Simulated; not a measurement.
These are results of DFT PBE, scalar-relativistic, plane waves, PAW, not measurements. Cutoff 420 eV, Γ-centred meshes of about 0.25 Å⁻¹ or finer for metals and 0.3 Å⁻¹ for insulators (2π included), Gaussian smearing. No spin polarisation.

Structures of Al₄Sn₃, relaxed with PBE:

A. Space group I-43d (No. 220), cubic, a = 8.572 Å. Al is surrounded by 6 Sn at 2.95–2.99 Å and 3 Al at 3.18 Å; Sn has 8 Al at 2.95–2.99 Å.

B. Space group R-3m (No. 166), trigonal, a = 3.236 Å, c = 51.333 Å. Al on its first site has 3 Al at 2.79 Å, 3 Sn at 3.06 Å and 6 Al at 3.24 Å; around Al on its second site lie 6 Al at 2.79 Å and 6 Al at 3.24 Å; Sn on a site of symmetry -3m is surrounded by 6 Sn at 3.24 Å and 6 Sn at 3.56 Å; around Sn on a site of symmetry 3m lie 3 Al at 3.06 Å, 6 Sn at 3.24 Å and 3 Sn at 3.56 Å.

C. Space group Cmmm (No. 65), orthorhombic, a = 6.919 Å, b = 11.834 Å, c = 3.925 Å. Around Al on a site of symmetry m2m lie 5 Al at 2.82–2.99 Å and 4 Sn at 3.00 Å; Al on a site of symmetry 2mm is surrounded by 5 Al at 2.75–2.82 Å and 4 Sn at 2.86–2.98 Å; Sn on a site of symmetry 2/m is surrounded by 6 Al at 2.98–3.00 Å; around Sn on a site of symmetry mmm lie 4 Al at 2.86 Å.

With PBE the energies per atom relative to A are: B −58 meV, C −30 meV.

Question: What do the differences become with r2SCAN (500 eV) at these PBE geometries?

Answer: Two of them come within 10 meV/atom on cells that aren't relaxed at this level, so their order isn't resolved.

```
cell  group  coarse PBE screen (meV/atom, to 10)  PBE, fine mesh (meV/atom)  r2SCAN at the PBE cell (meV/atom)  r2SCAN pressure (GPa)  gap PBE (eV)  gap r2SCAN (eV)
   A  I-43d                                    0                          0                                  0                   -1.6          0.00             0.00
   B   R-3m                                  -20                        -58                                -36                   -1.8          0.00             0.00
   C   Cmmm                                   20                        -30                                -33                   -1.5          0.00             0.00
```

Energies count from A, gaps are read on the mesh, and pressure is positive in compression.

Even the lowest cell shown lies +0.14 eV/atom against the elements' standard structures at this level. For metals, differences of a few meV/atom aren't resolved. With atoms moved at random, C ended within 5 meV/atom of its own energy, in a cell of lower symmetry. With atoms moved at random, A came back. B had no clear such test and can be a saddle point.

Wall-clock times with 7 to 14 atoms in the input, where recorded: r2SCAN single point (3 runs), 38 to 98 s each; PBE cell relaxation (3 runs), 1.9 to 6.5 min each. They ran on one thread of Arm Neoverse V2. Launch command: `dft run input.yaml --threads 1 --pin off --max-ram 2560MiB --backend cpu --events-out ev --progress --plain --runs-dir out`. This isn't a like-for-like benchmark. The hosts were shared, so the times are rough. The program was a development build.
